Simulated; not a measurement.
Geometry optimisation: input, command and trajectory.

```yaml
crystal:
  lattice:
    - [6.7429335192, 0.0, 0.0]
    - [-3.3714667596, 5.8395517236, 0.0]
    - [0.0, 0.0, 5.412244532]
  atoms:
    - { symbol: "Y", position: [0.833, 0.666, 0.25], spin: -0.17 }
    - { symbol: "Y", position: [0.167, 0.833, 0.75], spin: -0.17 }
    - { symbol: "Y", position: [0.334, 0.167, 0.25], spin: -0.17 }
    - { symbol: "Y", position: [0.167, 0.334, 0.75], spin: -0.17 }
    - { symbol: "Y", position: [0.833, 0.167, 0.25], spin: -0.17 }
    - { symbol: "Y", position: [0.666, 0.833, 0.75], spin: -0.17 }
    - { symbol: Co, position: [0.3333333333, 0.6666666667, 0.25], spin: 1.49 }
    - { symbol: Co, position: [0.6666666667, 0.3333333333, 0.75], spin: 1.49 }
basis:
  ecutwfc: 420
kpoints:
  mp_grid: { grid: [3, 3, 4] }
hamiltonian:
  xc: pbe
scf:
  occupations: { method: gaussian, width: 0.1 }
  lower_state_search: "off"
output:
  forces: true
  stress: true
  eigenvalues: true
  populations: true
magnetization:
  spin_polarized: true
relax:
  adjacent_minimum: "off"
  f_tol: 0.04
  max_steps: 70
  cell: { stress_tol: 0.4 }
```

```bash
dft run input.yaml --threads 1 --pin off --max-ram 2560MiB --backend cpu --events-out ev --progress --plain --runs-dir out
```

Computed with DFT PBE, scalar-relativistic, plane waves, PAW.

Of 9 frames 9 are shown, positions in Å and forces in eV/Å; the SCF threshold varies from step to step. Steps run on the plane waves of an earlier cell, with a Pulay correction in the pressure. The basis is chosen afresh for the last frame, the zero of the energies, and at times for earlier ones too; energy and pressure step there, also at an unchanged geometry.

```xyz
8
Lattice="6.7429 0.0000 0.0000 -3.3715 5.8396 0.0000 0.0000 0.0000 5.4122" Properties=species:S:1:pos:R:3:forces:R:3 pbc="T T T" step=1 free_energy_over_end_meV_per_atom=114.72 pressure_GPa=-1.99
Y     3.3715    3.8891    1.3531    0.0000   -1.0584    0.0000
Y    -1.6824    4.8643    4.0592    0.9166   -0.5292    0.0000
Y     1.6891    0.9752    1.3531    0.9166    0.5292    0.0000
Y     0.0000    1.9504    4.0592    0.0000    1.0584    0.0000
Y     5.0538    0.9752    1.3531   -0.9166    0.5292    0.0000
Y     1.6824    4.8643    4.0592   -0.9166   -0.5292    0.0000
Co    0.0000    3.8930    1.3531    0.0000    0.0000    0.0000
Co    3.3715    1.9465    4.0592    0.0000    0.0000    0.0000
8
Lattice="6.6860 0.0000 0.0000 -3.3430 5.7903 0.0000 0.0000 0.0000 5.2455" Properties=species:S:1:pos:R:3:forces:R:3 pbc="T T T" step=2 free_energy_over_end_meV_per_atom=91.85 pressure_GPa=-1.21
Y     3.3430    3.6612    1.3114    0.0000    1.1562    0.0000
Y    -1.4992    4.7258    3.9341   -1.0013    0.5781    0.0000
Y     1.8438    1.0645    1.3114   -1.0013   -0.5781    0.0000
Y     0.0000    2.1290    3.9341    0.0000   -1.1562    0.0000
Y     4.8422    1.0645    1.3114    1.0013   -0.5781    0.0000
Y     1.4992    4.7258    3.9341    1.0013    0.5781    0.0000
Co    0.0000    3.8602    1.3114    0.0000    0.0000    0.0000
Co    3.3430    1.9301    3.9341    0.0000    0.0000    0.0000
8
Lattice="6.7731 0.0000 0.0000 -3.3866 5.8657 0.0000 0.0000 0.0000 4.9890" Properties=species:S:1:pos:R:3:forces:R:3 pbc="T T T" step=3 free_energy_over_end_meV_per_atom=28.83 pressure_GPa=-0.44
Y     3.3866    3.7755    1.2473    0.0000   -0.0622    0.0000
Y    -1.5764    4.8206    3.7418    0.0539   -0.0311    0.0000
Y     1.8101    1.0451    1.2473    0.0539    0.0311    0.0000
Y     0.0000    2.0902    3.7418    0.0000    0.0622    0.0000
Y     4.9630    1.0451    1.2473   -0.0539    0.0311    0.0000
Y     1.5764    4.8206    3.7418   -0.0539   -0.0311    0.0000
Co    0.0000    3.9105    1.2473    0.0000    0.0000    0.0000
Co    3.3866    1.9552    3.7418    0.0000    0.0000    0.0000
8
Lattice="6.8576 0.0000 0.0000 -3.4288 5.9388 0.0000 0.0000 0.0000 4.7527" Properties=species:S:1:pos:R:3:forces:R:3 pbc="T T T" step=4 free_energy_over_end_meV_per_atom=15.29 pressure_GPa=0.77
Y     3.4288    3.8048    1.1882    0.0000   -0.2065    0.0000
Y    -1.5806    4.8718    3.5646    0.1789   -0.1033    0.0000
Y     1.8482    1.0670    1.1882    0.1789    0.1033    0.0000
Y     0.0000    2.1341    3.5646    0.0000    0.2065    0.0000
Y     5.0094    1.0670    1.1882   -0.1789    0.1033    0.0000
Y     1.5806    4.8718    3.5646   -0.1789   -0.1033    0.0000
Co    0.0000    3.9592    1.1882    0.0000    0.0000    0.0000
Co    3.4288    1.9796    3.5646    0.0000    0.0000    0.0000
8
Lattice="7.0459 0.0000 0.0000 -3.5230 6.1019 0.0000 0.0000 0.0000 4.5227" Properties=species:S:1:pos:R:3:forces:R:3 pbc="T T T" step=5 free_energy_over_end_meV_per_atom=8.20 pressure_GPa=0.77
Y     3.5230    3.8665    1.1307    0.0000   -0.2009    0.0000
Y    -1.5870    4.9842    3.3920    0.1740   -0.1005    0.0000
Y     1.9360    1.1177    1.1307    0.1740    0.1005    0.0000
Y     0.0000    2.2355    3.3920    0.0000    0.2009    0.0000
Y     5.1099    1.1177    1.1307   -0.1740    0.1005    0.0000
Y     1.5870    4.9842    3.3920   -0.1740   -0.1005    0.0000
Co    0.0000    4.0680    1.1307    0.0000    0.0000    0.0000
Co    3.5230    2.0340    3.3920    0.0000    0.0000    0.0000
8
Lattice="7.1619 0.0000 0.0000 -3.5810 6.2024 0.0000 0.0000 0.0000 4.4643" Properties=species:S:1:pos:R:3:forces:R:3 pbc="T T T" step=6 free_energy_over_end_meV_per_atom=3.80 pressure_GPa=0.19
Y     3.5810    3.8908    1.1161    0.0000   -0.0279    0.0000
Y    -1.5791    5.0466    3.3482    0.0242   -0.0140    0.0000
Y     2.0019    1.1558    1.1161    0.0242    0.0140    0.0000
Y     0.0000    2.3116    3.3482    0.0000    0.0279    0.0000
Y     5.1600    1.1558    1.1161   -0.0242    0.0140    0.0000
Y     1.5791    5.0466    3.3482   -0.0242   -0.0140    0.0000
Co    0.0000    4.1349    1.1161    0.0000    0.0000    0.0000
Co    3.5810    2.0675    3.3482    0.0000    0.0000    0.0000
8
Lattice="7.3565 0.0000 0.0000 -3.6782 6.3709 0.0000 0.0000 0.0000 4.2992" Properties=species:S:1:pos:R:3:forces:R:3 pbc="T T T" step=7 free_energy_over_end_meV_per_atom=2.20 pressure_GPa=0.61
Y     3.6782    3.9410    1.0748    0.0000    0.1145    0.0000
Y    -1.5739    5.1559    3.2244   -0.0991    0.0572    0.0000
Y     2.1044    1.2150    1.0748   -0.0991   -0.0572    0.0000
Y     0.0000    2.4299    3.2244    0.0000   -0.1145    0.0000
Y     5.2521    1.2150    1.0748    0.0991   -0.0572    0.0000
Y     1.5739    5.1559    3.2244    0.0991    0.0572    0.0000
Co    0.0000    4.2473    1.0748    0.0000    0.0000    0.0000
Co    3.6782    2.1236    3.2244    0.0000    0.0000    0.0000
8
Lattice="7.3290 0.0000 0.0000 -3.6645 6.3471 0.0000 0.0000 0.0000 4.3545" Properties=species:S:1:pos:R:3:forces:R:3 pbc="T T T" step=8 free_energy_over_end_meV_per_atom=1.63 pressure_GPa=-0.15
Y     3.6645    3.9446    1.0886    0.0000   -0.0267    0.0000
Y    -1.5839    5.1458    3.2659    0.0231   -0.0133    0.0000
Y     2.0806    1.2012    1.0886    0.0231    0.0133    0.0000
Y     0.0000    2.4024    3.2659    0.0000    0.0267    0.0000
Y     5.2484    1.2012    1.0886   -0.0231    0.0133    0.0000
Y     1.5839    5.1458    3.2659   -0.0231   -0.0133    0.0000
Co    0.0000    4.2314    1.0886    0.0000    0.0000    0.0000
Co    3.6645    2.1157    3.2659    0.0000    0.0000    0.0000
8
Lattice="7.3290 0.0000 0.0000 -3.6645 6.3471 0.0000 0.0000 0.0000 4.3545" Properties=species:S:1:pos:R:3:forces:R:3 pbc="T T T" step=9 free_energy_over_end_meV_per_atom=0.00 pressure_GPa=0.01
Y     3.6645    3.9446    1.0886    0.0000   -0.0274    0.0000
Y    -1.5839    5.1458    3.2659    0.0237   -0.0137    0.0000
Y     2.0806    1.2012    1.0886    0.0237    0.0137    0.0000
Y     0.0000    2.4024    3.2659    0.0000    0.0274    0.0000
Y     5.2484    1.2012    1.0886   -0.0237    0.0137    0.0000
Y     1.5839    5.1458    3.2659   -0.0237   -0.0137    0.0000
Co    0.0000    4.2314    1.0886    0.0000    0.0000    0.0000
Co    3.6645    2.1157    3.2659    0.0000    0.0000    0.0000
```

The start puts this composition into another compound's structure type, which needn't suit it. At the end the space group is P6_3/mmc (tolerance 0.05 Å).

It took 4.8 min on 1 thread of Arm Neoverse V2, on a shared host, peak memory 0.62 GiB.

The k mesh is coarse.